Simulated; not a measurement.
Computed with an electronic-structure code, DFT PBE, scalar-relativistic, plane waves, PAW. Settings: cutoff 420 eV, Γ-centred meshes spaced at most about 0.3 Å⁻¹, and about 0.25 Å⁻¹ or finer for metals (2π included), Gaussian smearing. No spin polarisation.

All energies are static (0 K, no zero-point motion).

Question: Order these relaxed structures of ZrInSe3 by energy, lowest first, with the energy over the lowest of them.
A.

```cif
data_structure
_symmetry_space_group_name_H-M 'Cmcm'
_symmetry_Int_Tables_number 63
_cell_length_a 3.8044
_cell_length_b 13.0649
_cell_length_c 10.1713
_cell_angle_alpha 90.000
_cell_angle_beta 90.000
_cell_angle_gamma 90.000
_cell_volume 505.55
loop_
_atom_site_label
_atom_site_type_symbol
_atom_site_symmetry_multiplicity
_atom_site_Wyckoff_symbol
_atom_site_fract_x
_atom_site_fract_y
_atom_site_fract_z
_atom_site_occupancy
Zr1 Zr 4 a 0.00000 0.00000 0.50000 1
In1 In 4 c 0.50000 0.23836 0.25000 1
Se1 Se 4 c 0.00000 0.07651 0.25000 1
Se2 Se 8 f 0.00000 0.36292 0.44032 1
```

B.

```cif
data_structure
_symmetry_space_group_name_H-M 'R3m:H'
_symmetry_Int_Tables_number 160
_cell_length_a 3.9365
_cell_length_b 3.9365
_cell_length_c 31.4716
_cell_angle_alpha 90.000
_cell_angle_beta 90.000
_cell_angle_gamma 120.000
_cell_volume 422.34
loop_
_atom_site_label
_atom_site_type_symbol
_atom_site_symmetry_multiplicity
_atom_site_Wyckoff_symbol
_atom_site_fract_x
_atom_site_fract_y
_atom_site_fract_z
_atom_site_occupancy
Zr1 Zr 3 a 0.00000 0.00000 0.28184 1
In1 In 3 a 0.33333 0.66667 0.14491 1
Se1 Se 3 a 0.33333 0.66667 0.23112 1
Se2 Se 3 a 0.66667 0.33333 0.10242 1
Se3 Se 3 a 0.66667 0.33333 0.32921 1
```

Answer: B (0 meV/atom), A (36 meV/atom). Forms: B R3m; A Cmcm. Counting Se atoms around In and Zr (those within 1.25 times the shortest such distance or 1.15 times the sum of covalent radii, 1.27 where that leaves under three; a plus sign parts nearer from farther groups): B has Zr 6, In 4; A has Zr 6, In 2+6. Both come from invented guesses. The lowest form computed isn't among them: it has the ilmenite type, space group R-3 (No. 148), 26.9 Å³/atom and lies 14 meV/atom below the best shown.

Weakly bound directions are ill-defined at this level, which has no dispersion term (R3m), and this can change margins and order among such cells. In R3m an odd number of electrons in the primitive cell allows no gap without spin; a larger cell or a magnetic state could open one. A magnetic state wasn't ruled out in cells without spin, among them R3m. Cells relaxed within their symmetry can be saddle points. Some types were kept out of the candidates beforehand, so the set may lack a known form.
